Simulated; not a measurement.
Ag₂BrCl as one 4-atom ordering (R-3m) on the rocksalt lattice, relaxed with r2SCAN. Space group R-3m (No. 166), trigonal; a = 4.015 Å, c = 19.552 Å in the conventional setting, 22.75 Å³ an atom. Around Cl lie 6 Ag at 2.79 Å; around Br lie 6 Ag at 2.87 Å; around Ag lie 3 Cl at 2.79 Å and 3 Br at 2.87 Å.

```cif
data_structure
_symmetry_space_group_name_H-M 'R-3m:H'
_symmetry_Int_Tables_number 166
_cell_length_a 4.0154
_cell_length_b 4.0154
_cell_length_c 19.5521
_cell_angle_alpha 90.000
_cell_angle_beta 90.000
_cell_angle_gamma 120.000
_cell_volume 273.01
loop_
_atom_site_label
_atom_site_type_symbol
_atom_site_symmetry_multiplicity
_atom_site_Wyckoff_symbol
_atom_site_fract_x
_atom_site_fract_y
_atom_site_fract_z
_atom_site_occupancy
Cl1 Cl 3 a 0.00000 0.00000 0.00000 1
Br1 Br 3 b 0.33333 0.66667 0.16667 1
Ag1 Ag 6 c 0.00000 0.00000 0.25361 1
```

The questions ask for values computed with a PAW code on this geometry. No magnetic order and no zero-point or thermal motion; the cell was built from a prototype and may be hypothetical.

Given (8×8×8 mesh): With r2SCAN the gap is 1.32 eV and direct, at Γ.

(1) Estimate the gap with PBE on 8×8×8.

(2) How does the gap change from r2SCAN to PBE+SOC (8×8×8)?

(3) What do these levels agree on?

Results:

(1) The PBE gap is direct at Γ: 0.74 eV. The gap differs by -0.58 eV from r2SCAN's.

(2) With PBE+SOC the gap is 0.68 eV and direct, at Γ. Spin-orbit coupling itself accounts for -0.06 eV. The gap differs by -0.64 eV from r2SCAN's.

(3) For gaps to 0.1 eV, spin-orbit coupling (up to 0.06 eV here) is at the margin. All these functionals give a gap of the same kind, direct.

Only the levels marked +SOC include spin-orbit coupling.

Run times: 5 timed runs behind this (inputs of 4 atoms) took 25 s to 1.9 min of wall time each (median 63 s), on 2 threads (processor not recorded). For example: PBE band structure, 25 s; r2SCAN single point, 43 s; r2SCAN relaxation, 83 s; PBE relaxation, 1.9 min. The times give a sense of scale, and aren't a controlled comparison. The program was a development build.
